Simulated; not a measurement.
Theory: DFT PBE, scalar-relativistic, plane waves, PAW. All cells share a 420 eV cutoff and Γ-centred k meshes spaced at most about 0.3 Å⁻¹ (about 0.25 or finer for metals, 2π included). No spin polarisation in the final relaxations.

These are static total energies at zero pressure.

Two relaxed structures of SnTeSe:

A.

```
CELL_PARAMETERS angstrom
5.02736 0.00000 0.00000
-2.51368 4.35382 0.00000
0.00000 0.00000 3.66876
ATOMIC_POSITIONS crystal
Sn 0.66667 0.33333 0.50000
Te 0.00000 0.00000 0.00000
Se 0.33333 0.66667 0.50000
```

B.

```
CELL_PARAMETERS angstrom
5.54599 0.00000 0.00000
-2.77300 4.80297 0.00000
0.00000 0.00000 6.01536
ATOMIC_POSITIONS crystal
Sn 0.66667 0.33333 0.25000
Sn 0.33333 0.66667 0.75000
Te 0.00000 0.00000 0.50000
Te 0.00000 0.00000 0.00000
Se 0.33333 0.66667 0.25000
Se 0.66667 0.33333 0.75000
```

Problem. Which form is favoured at zero pressure, and by what margin per atom?

Solution. B is lower, by 97 meV/atom. A has space group P-6m2 (No. 187), 26.8 Å³/atom and no gap on its mesh; B has space group P6_3/mmc (No. 194), 26.7 Å³/atom and no gap. Counting Se or Te atoms around Sn (for each partner element, those within 1.25 times its shortest distance or 1.15 times the sum of covalent radii, where it is the nearest in units of that sum or under 1.3), A has Sn 9 and B has Sn 11. B holds Te–Te chains (shortest 3.01 Å); in A the shortest Te–Te distance is 3.67 Å. In A, Sn has 3 Se at 2.90 Å, 6 Te at 3.43 Å and 2 Sn at 3.67 Å; Te is surrounded by 6 Se at 3.43 Å, 6 Sn at 3.43 Å and 2 Te at 3.67 Å; around Se lie 3 Sn at 2.90 Å, 6 Te at 3.43 Å and 2 Se at 3.67 Å. In B, around Sn lie 2 Se at 3.01 Å, 3 Se at 3.20 Å and 6 Te at 3.54 Å; Te has 2 Te at 3.01 Å, 6 Se at 3.54 Å and 6 Sn at 3.54 Å; Se is surrounded by 2 Sn at 3.01 Å, 3 Sn at 3.20 Å and 6 Te at 3.54 Å. Both come from invented guesses. A third cell relaxed alike, in P4/nmm, lies 267 meV/atom below the lower of the two.

Spin–orbit coupling, which can matter for Te, is left out. Cells relaxed within their symmetry can be saddle points.

Cost: 3 of the runs behind this (PBE cell relaxation; inputs of 3 to 6 atoms) took 2.7 to 8 min of wall time each, on one thread of Intel Xeon at 2.5 GHz (Skylake/Cascade Lake). Launch command: `dft run input.yaml --threads 1 --pin off --max-ram 2560MiB --backend cpu --events-out ev --progress --plain --runs-dir out`. The hosts were shared, so the times are rough. The program was a development build.
